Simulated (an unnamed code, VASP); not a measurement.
## BeSe: VASP beside the unnamed code

```
Be Se
1.0
    -0.02137    2.54943    2.54943
     2.54943   -0.02137    2.54943
     2.54943    2.54943   -0.02137
Be Se
1 1
Direct
  0.99948 0.99948 0.99948
  0.25052 0.25052 0.25052
```

Change from the starting cell: strained cell.

Alike in both runs: functional PBEsol; k mesh 9 × 9 × 9; occupations gaussian, width 0.02 eV; no spin polarisation.

The unnamed code relaxed the structure, and its values are those at the end. VASP's run is a single point on that final structure, the one shown.

|  | VASP | unnamed code |
| --- | --- | --- |
| version | VASP 6.6.1 | unnamed code |
| potentials or method | VASP PAW PBE potentials, release 64 (Be, Se) | scalar-relativistic, plane waves, PAW |
| plane-wave cutoff (eV) | 520 | 420 |
| valence electrons in the cell | 8 | 18 |

```tsv
	VASP	unnamed code	unnamed code less VASP
gap on the k mesh at the Fermi level (eV)	2.45	2.47	+0.015
least direct gap on the mesh (eV)	4.24	4.24	-0.003
pressure (GPa)	0.7	0.4	-0.31
```

The functional is the same, so the differences come from potentials, cutoffs and numerics. The two sets of potentials don't hold the same shells in valence. The unnamed code warned: «pseudo_functional_mismatch».

Caveats: the PAW data sets were made with another functional, which shifts forces and pressure a little (VASP); an odd mesh through Γ misses points on the zone boundary, where band edges often lie.

Cost of the runs:

- unnamed code: 4 s of wall time on 4 threads of an AMD EPYC 7R43 (Zen 3), started by `dft run input.yaml --threads 4 --pin off --max-ram 10240MiB --backend cpu --events-out ev --progress --plain --runs-dir out`.

Each time is that of a single run on a shared host, so it is rough. The unnamed code's time covers its whole relaxation, of 4 steps. The unnamed code was a development build.
